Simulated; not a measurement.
Method: PBE, scalar-relativistic; collinear spin; PAW, 420 eV, Γ-centred 10×10×10 mesh, 0.05 eV Gaussian smearing. The datasets are the program's generated set soft_2.

A crystal of composition XCl3, relaxed at this level of theory, gives this pattern between 10° and 80°.

Cu Kα1 powder pattern (kinematic, no thermal factors).
```json
{"2θ (°)": "22.02", "relative intensity": "47"}
{"2θ (°)": "25.48", "relative intensity": "25"}
{"2θ (°)": "36.35", "relative intensity": "100"}
{"2θ (°)": "42.91", "relative intensity": "27"}
{"2θ (°)": "44.92", "relative intensity": "8"}
{"2θ (°)": "52.35", "relative intensity": "17"}
{"2θ (°)": "57.47", "relative intensity": "12"}
{"2θ (°)": "59.10", "relative intensity": "11"}
{"2θ (°)": "65.41", "relative intensity": "33"}
{"2θ (°)": "69.93", "relative intensity": "9"}
{"2θ (°)": "77.20", "relative intensity": "10"}
```

Problem. Which lattice and cell does the pattern come from?

Solution. Cubic, space group Fm-3m (No. 225), a = 6.985 Å, b = 6.985 Å, c = 6.985 Å, α = 90.00°, β = 90.00°, γ = 90.00°. The line positions fix the lattice at most, not the space group, and lines under 1 % of the strongest aren't listed; this is the group of the computed cell.

The calculation on XCl3, where X is one element, gave:

```
Band gap                                              : 0.74 eV
Smallest direct gap                                   : 0.75 eV (over both spins)
Magnetic state                                        : ferromagnetic
Site spin moments                                     : X 6.88 μB
Spin moment of the cell                               : 7.00 μB
Bader charges                                         : X 2.08; Cl -0.66, -0.71 e
f electrons (orthogonalised atomic orbitals)          : X 7.17
Formation energy from the elements (0 K, uncorrected) : -1.80 eV/atom
Bulk modulus (Birch–Murnaghan)                        : 60 GPa
Pressure derivative B0′                               : 4.7
Elastically stable                                    : no (eigenvalue of -9.5 GPa)
```

Sites: X on 4a, Cl on 4b, Cl on 8c.

Problem. Which element is X?
A. Eu
B. Dy
C. Tb
D. Gd

Solution. D. X is Gd, so the compound is GdCl3.

This is a trial structure; measured cells of the compound in the Crystallography Open Database are in space group P63/m.

Semilocal functionals without a U place occupied f levels too high and empty ones too low, so gaps that touch them come out too small. For elements this heavy, spin–orbit coupling would shift levels and gaps; it isn't included here. Site moments are of spin, integrated over atomic spheres. The moments were started parallel, and the real magnetic order may be another.

Timing: 9 of the runs behind this (inputs of 4 atoms) needed 13 s to 3.1 min of wall time each (median 14 s), on 2 threads of Arm Neoverse V2. Of these: PBE single point (7 runs), 13 to 17 s each; PBE elastic-constant run, 3.1 min. Launch command: `dft run input.yaml --threads 2 --pin off --max-ram 2662MiB --backend cpu --events-out ev --progress --plain --runs-dir out`. Each time covers all that its run computed. The hosts were shared with other jobs. The program was a development build.
